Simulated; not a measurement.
**Notes on LaSi2Pt2**

```
Si Pt La
1.0
     4.26107    0.00000    0.00000
     0.06812   -4.26275    0.00000
     0.00000    0.00000   25.22547
Si Pt La
6 6 3
Direct
  0.43980 0.45373 0.02228
  0.98602 0.94986 0.20904
  0.53323 0.40803 0.39696
  0.98466 0.93807 0.11441
  0.51115 0.43975 0.30321
  0.07694 0.95135 0.49392
  0.44093 0.93132 0.06777
  0.01113 0.44223 0.25859
  0.53999 0.93295 0.44656
  0.95286 0.44552 0.06875
  0.48371 0.94051 0.25552
  0.03014 0.42582 0.44252
  0.46156 0.44686 0.16404
  0.03138 0.93951 0.35219
  0.58685 0.45166 0.54223
```

Single point with PBE, no spin polarisation. Cutoff 420 eV, PAW datasets, 4×4×1 (shifted by 0, 0.5, 0 steps) k mesh, fermi-dirac filling (width 0.1 eV).

Task: What is the formation energy?

Result: -0.74 eV an atom against the elements' usual phases (free molecules for gases, crystals otherwise, with no correction for O₂ or N₂), so it is bound against them; other compounds may still compete. Relaxing would lower it.

Task: What happens at the Fermi level?

Result: It is a metal, with about 9.5 states/eV a cell as the mean within 0.25 eV of the Fermi level, mostly Pt d (30 %), Si p (27 %) and La d (26 %).

Task: Which atom feels the largest force, and which way?

Result: The largest is on Pt7: 2.09 eV/Å, components (1.62, -0.83, -1.02). It makes 156° with the line to a nearest neighbour, Si4 at 2.27 Å, pointing away from it.

Origin: a slab in vacuum, so it need not be a known compound. Caveats: the exchange-correlation potential is rough where the density is thin; the k mesh is coarse if the cell is a metal; atoms or cell far from equilibrium; stress is the mean over slab and vacuum; f levels without a U or exact exchange are poorly placed.

The run behind this (15 atoms in its input) took 2 min (wall time) on 2 threads (processor not recorded). The command was `dft run input.yaml --threads 2 --pin off --max-ram 2560MiB --backend cpu --events-out ev --progress --plain --runs-dir out`. The program was a development build.
